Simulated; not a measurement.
Cr₃C: from a trial structure to a relaxed crystal

These are results of DFT PBE, scalar-relativistic, plane waves, PAW, not measurements. Cutoff 420 eV, Γ-centred k mesh, Gaussian smearing, no spin polarisation in the final step.

Cr₃C was placed on the A15 structure type (Pm-3n, No. 223), with C in place of Si, at a guessed volume.

```xyz
8
Lattice="4.2729 0.0000 0.0000 0.0000 4.2729 0.0000 0.0000 0.0000 4.2729" Properties=species:S:1:pos:R:3 pbc="T T T"
Cr    0.0000    2.1364    1.0682
Cr    0.0000    2.1364    3.2046
Cr    1.0682    0.0000    2.1364
Cr    3.2046    0.0000    2.1364
Cr    2.1364    3.2046    0.0000
Cr    2.1364    1.0682    0.0000
C     0.0000    0.0000    0.0000
C     2.1364    2.1364    2.1364
```

Cell and atoms relax at zero pressure; the relaxation can't lower the symmetry of the start. After a coarse first stage the cell is made exact in the group found at 0.06 Å.

Energies over the elements count from the elements' standard structures at the same level, with no empirical corrections.

Question: What does it relax into?

Answer: It keeps Pm-3n (No. 223). The result has the A15 structure. Conventional cell: a = 4.244 Å. Around Cr lie 2 Cr at 2.12 Å, 4 C at 2.37 Å and 8 Cr at 2.60 Å; around C lie 12 Cr at 2.37 Å.

```
Cr C
1.0
     4.24353    0.00000    0.00000
     0.00000    4.24353    0.00000
     0.00000    0.00000    4.24353
Cr C
6 2
Direct
  0.00000 0.50000 0.25000
  0.00000 0.50000 0.75000
  0.25000 0.00000 0.50000
  0.75000 0.00000 0.50000
  0.50000 0.75000 0.00000
  0.50000 0.25000 0.00000
  0.00000 0.00000 0.00000
  0.50000 0.50000 0.50000
```

Question: What are its volume, energy, density and gap?

Answer: The volume per atom is 9.55 Å³, the density is 7.30 g/cm³ and the energy over the elements is 0.43 eV/atom. The gap on the 10×10×10 mesh is 0 eV (a metal).

The final run used a 10×10×10 mesh on its 8-atom cell and 0.10 eV smearing. The k mesh leaves about 4 meV/atom of noise in metals. A structure relaxed within its symmetry needn't be a true minimum. The steps took roughly 50 core-seconds in all.

Cost: 3 runs of about 0.77 core-minutes in all, on Intel Xeon 6975P-C (Granite Rapids) (shared hosts).